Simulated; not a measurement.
Relaxing cobalt (omega (AlB2-type))

These are results of DFT, BLYP, plane waves (420 eV) with PAW, scalar-relativistic, not measurements. The PAW files were generated under PBE, with cores re-solved for the functional.

k-point mesh 9×9×13, Fermi-Dirac smearing 0.1 eV, no spin polarisation. Cell and atoms relax.

Starting structure:

```cif
data_structure
_symmetry_space_group_name_H-M 'P 1'
_symmetry_Int_Tables_number 1
_cell_length_a 3.9701
_cell_length_b 3.9701
_cell_length_c 2.4337
_cell_angle_alpha 90.000
_cell_angle_beta 90.000
_cell_angle_gamma 120.000
_cell_volume 33.22
loop_
_atom_site_label
_atom_site_type_symbol
_atom_site_fract_x
_atom_site_fract_y
_atom_site_fract_z
_atom_site_occupancy
Co1 Co 0.00000 0.00000 0.00000 1
Co2 Co 0.33333 0.66667 0.50000 1
Co3 Co 0.66667 0.33333 0.50000 1
```

The pressure at the start is -0.3 GPa. By how much does the volume change?

From 11.07 to 11.06 Å³ per atom, -0.1 %. The final cell has a = 3.965 Å, c = 2.436 Å (c/a = 0.614).

How much energy does the relaxation gain?

0.1 meV per atom.

Spin polarisation is off here; a magnetic state may lie lower.

Cost: the BLYP relaxation behind this (3 atoms in its input) took 6.8 s (wall time) on 2 threads (processor not recorded). The program was a development build.
